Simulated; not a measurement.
Level of theory: DFT PBE, scalar-relativistic, plane waves, PAW. All cells share a 420 eV cutoff and Γ-centred k meshes spaced about 0.3 Å⁻¹ or finer (0.25 for metals, 2π included). No spin polarisation in the final relaxations.

These are static total energies at zero pressure. All come from trial cells, and lower structures may exist.

Question: Order these relaxed structures of Sn₄Bi₂O by energy, lowest first, with the energy over the lowest of them.
A.

```xyz
7
Lattice="-2.4311 2.4311 8.2397 2.4311 -2.4311 8.2397 2.4311 2.4311 -8.2397" Properties=species:S:1:pos:R:3 pbc="T T T"
Sn    0.0000    2.4311    0.0000
Sn    2.4311    0.0000    0.0000
Sn    0.0000    0.0000    2.6098
Sn    0.0000    0.0000   13.8696
Bi    0.0000    0.0000    5.8871
Bi    0.0000    0.0000   10.5922
O     0.0000    0.0000    0.0000
```

B.

```xyz
14
Lattice="3.8143 0.0000 0.0000 0.0000 3.8143 0.0000 0.0000 0.0000 25.7522" Properties=species:S:1:pos:R:3 pbc="T T T"
Sn    0.0000    1.9072    1.1871
Sn    1.9072    0.0000   24.5652
Sn    1.9072    0.0000   19.9429
Sn    0.0000    1.9072   18.0815
Sn    0.0000    1.9072   13.8719
Sn    1.9072    0.0000   11.8803
Sn    1.9072    0.0000    7.6707
Sn    0.0000    1.9072    5.8093
Bi    0.0000    1.9072   21.7415
Bi    1.9072    0.0000   15.8414
Bi    0.0000    1.9072    9.9109
Bi    1.9072    0.0000    4.0107
O     1.9072    1.9072    0.0000
O     0.0000    0.0000    0.0000
```

Answer: B (0 meV/atom), A (106 meV/atom). Forms: B P4/nmm; A I4/mmm. Counting Bi or Sn atoms around O (for each partner element, those within 1.25 times its shortest distance or 1.15 times the sum of covalent radii, where it is the nearest in units of that sum or under 1.3; the shortest distance is added where it exceeds 1.18 times the sum of covalent radii): B has O 4; A has O 6 from 2.4 Å.

Spin–orbit coupling, which can matter for Bi, is left out. Cells relaxed within their symmetry can be saddle points. Some types were kept out of the candidates beforehand, so the set may lack a known form.

Timing: 4 of the runs behind this (PBE cell relaxation; inputs of 7 to 14 atoms) needed 38 s to 10 min of wall time each, on one thread of Arm Neoverse V2. Launch command: `dft run input.yaml --threads 1 --pin off --max-ram 2560MiB --backend cpu --events-out ev --progress --plain --runs-dir out`. The hosts were shared with other jobs. The program was a development build.
